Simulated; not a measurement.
ZrSe2 built on the CdI2 prototype, relaxed with r2SCAN+rVV10 in a PAW code. It is trigonal, P-3m1 (No. 164); a = 3.788 Å, c = 6.180 Å in the conventional setting, 25.60 Å³ an atom. Around Zr lie 6 Se at 2.69 Å; around Se lie 3 Zr at 2.69 Å.

The axes x, y and z are those of this cell:
```yaml
crystal:
  lattice:
    - [3.78811, 0.00000, 0.00000]
    - [-1.89406, 3.28060, 0.00000]
    - [0.00000, 0.00000, 6.18006]
  atoms:
    - { symbol: Zr, position: [0.00000, 0.00000, 0.00000] }
    - { symbol: Se, position: [0.33333, 0.66667, 0.25381] }
    - { symbol: Se, position: [0.66667, 0.33333, 0.74619] }
```

Unstrained: With PBE the valence top lies at k = (-0.047, 0.021, 0) and the conduction bottom at L, 0.306 eV higher; the smallest vertical gap, at Γ, is 1.052 eV. The r2SCAN gap is indirect, 0.608 eV (k = (-0.047, 0.021, 0) to L), below the direct gap of 1.348 eV at Γ. The HSE06 gap is indirect, 0.953 eV (k = (-0.047, 0.021, 0) to L), below the direct gap of 1.793 eV at Γ. Meshes: PBE 12×12×4, r2SCAN 12×12×4, HSE06 6×6×4. Strains are changes of length per length, and xy shears are angles. After each strain the atoms were relaxed again with r2SCAN+rVV10 within the symmetry that the strain leaves, so tilts or polar shifts that break it weren't tested; points keep the names that they have in the unstrained zone. The values are computed, spin-unpolarised, and not measurements.

Question: Apply uniaxial -5.0 % along x, other directions held. How far does the gap move, against the unstrained cell?

Answer: PBE: gap 0.31 before, none (overlap 0.30) after (eV); it has closed. r2SCAN: gap 0.61 before, none (overlap 0.02) after (eV); it has closed. HSE06: the gap goes from 0.953 to 0.260 eV (-0.693 eV); the L points, equivalent before, split by 190 meV, and the conduction bottom lies at those like (0, 1/2, 1/2); the edges go from (-0.047, 0.021, 0) → L to Γ → L.

Question: Estimate what isotropic -5.0 % on every length does to the gap.

Answer: PBE: gap 0.31 before, none (overlap 0.43) after (eV); it has closed. r2SCAN: gap 0.61 before, none (overlap 0.16) after (eV); it has closed. HSE06: the gap goes from 0.953 to 0.054 eV (-0.899 eV); the edges go from (-0.047, 0.021, 0) → L to Γ → L; so small a gap is at the limit of these settings.

Question: Estimate what uniaxial -4.0 % along z, other directions held does to the gap.

Answer: PBE: the gap goes from 0.306 to 0.053 eV (-0.253 eV); the edges go from (-0.047, 0.021, 0) → L to Γ → L; so small a gap is at the limit of these settings. r2SCAN: the gap goes from 0.608 to 0.345 eV (-0.263 eV); the edges go from (-0.047, 0.021, 0) → L to Γ → L. HSE06: the gap goes from 0.953 to 0.665 eV (-0.288 eV); the edges go from (-0.047, 0.021, 0) → L to Γ → L.

Question: For epitaxial +5.0 % in the xy plane, how far does the free direction move, and what happens to the gap?

Answer: The normal strain at zero normal stress is -2.50 %, 0.50 of the in-plane strain with the sign turned. PBE: the gap goes from 0.306 to 0.447 eV (+0.141 eV); the edges go from (-0.047, 0.021, 0) → L to Γ → L. r2SCAN: the gap goes from 0.608 to 0.741 eV (+0.133 eV); the edges go from (-0.047, 0.021, 0) → L to Γ → L. HSE06: the gap goes from 0.953 to 1.127 eV (+0.174 eV); the edges go from (-0.047, 0.021, 0) → L to Γ → L.

Question: Apply xy shear, engineering strain (angle) +5.0 %. How far does the gap move, against the unstrained cell?

Answer: PBE: the gap goes from 0.306 to 0.118 eV (-0.188 eV); the edges go from (-0.047, 0.021, 0) → L to Γ → L; so small a gap is at the limit of these settings. r2SCAN: the gap goes from 0.608 to 0.420 eV (-0.188 eV); the edges go from (-0.047, 0.021, 0) → L to Γ → L. HSE06: the gap goes from 0.953 to 0.739 eV (-0.214 eV); the edges go from (-0.047, 0.021, 0) → L to Γ → L.

The runs are scalar-relativistic, without spin-orbit coupling.

Overlapping bands make a metal at that level, for which these meshes are coarse; small forces, stresses and energy differences are uncertain. A small overlap in a semilocal functional can be an artefact that a hybrid or GW lifts.

Where an edge lies off the special points, it is a point of the mesh or the k point where a search put PBE's edge or least direct gap, reused for the other functionals, whose own edges may lie a little apart.

Coordinates of k points refer to the reciprocal vectors of the primitive cell of the runs.

The meshes of the hybrids are coarse, so their gaps aren't converged to the digits shown.

Wall times with 3 atoms in the input: PBE single point (6 runs), 7.4 to 33 s each; r2SCAN single point (6 runs), 16 to 78 s each; HSE06 single point (6 runs), 3.3 to 11 min each. They ran on 2 threads of Arm Neoverse N1. Launch command: `dft run input.yaml --threads 2 --pin off --max-ram 2211MiB --backend cpu --events-out ev --progress --plain --runs-dir out`. Each time covers all that its run computed. The hosts were shared with other jobs. The program was a development build.
